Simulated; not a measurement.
**Hf4Sn3Ge, a cell with a point defect**

```
Sn Ge Hf
1.0
     5.48815   -0.05131    0.06247
    -0.05131    5.72180   -0.01279
     0.06247   -0.01279    5.66521
Sn Ge Hf
3 1 4
Direct
  0.85878 0.84196 0.84047
  0.63051 0.15485 0.33856
  0.32868 0.66008 0.15859
  0.16180 0.33093 0.64991
  0.14596 0.16953 0.14399
  0.32777 0.84050 0.66440
  0.67548 0.35114 0.86759
  0.83654 0.64367 0.32832
```

Level: PBE, no spin polarisation; 420 eV; 4×3×3 (shifted by 0.5, 0, 0.5 steps) mesh; fermi-dirac occupations (width 0.1 eV); the program, fixed geometry.

Which atom feels the largest force, and which way?

The largest is on Hf6: 2.11 eV/Å, components (1.66, 0.38, -1.25). It makes 160° with the line to a nearest neighbour, Sn1 at 2.74 Å, pointing away from it.

What do density and ELF say about some of the short contacts?

Sn–Hf at 2.74 Å: least valence density 0.36 e/Å³ and ELF 0.40 there. Ge–Hf at 2.92 Å: least valence density 0.24 e/Å³ and ELF 0.30 there. Hf–Hf at 3.23 Å: least valence density 0.21 e/Å³ and ELF 0.38 there. Both are smooth PAW fields, read partly inside the augmentation spheres.

What happens at the Fermi level?

It is a metal, with about 6.4 states/eV a cell as the mean within 0.25 eV of the Fermi level, mostly Hf d (70 %) and Sn p (18 %).

What does the stress say?

The pressure is 0.1 GPa (compression positive), so with the atoms held at these fractions the cell is close to zero pressure; the forces are large, so a full relaxation may end otherwise. The principal stresses -3.2, -2.0, 5.4 GPa differ, so its shape would change too.

Origin: a cell with a point defect, so it need not be a known compound. Caveats: the k mesh is coarse if the cell is a metal; atoms or cell far from equilibrium.

Run time: the run behind this (8 atoms in its input) took 56 s on 2 threads (processor not recorded). The program was a development build.
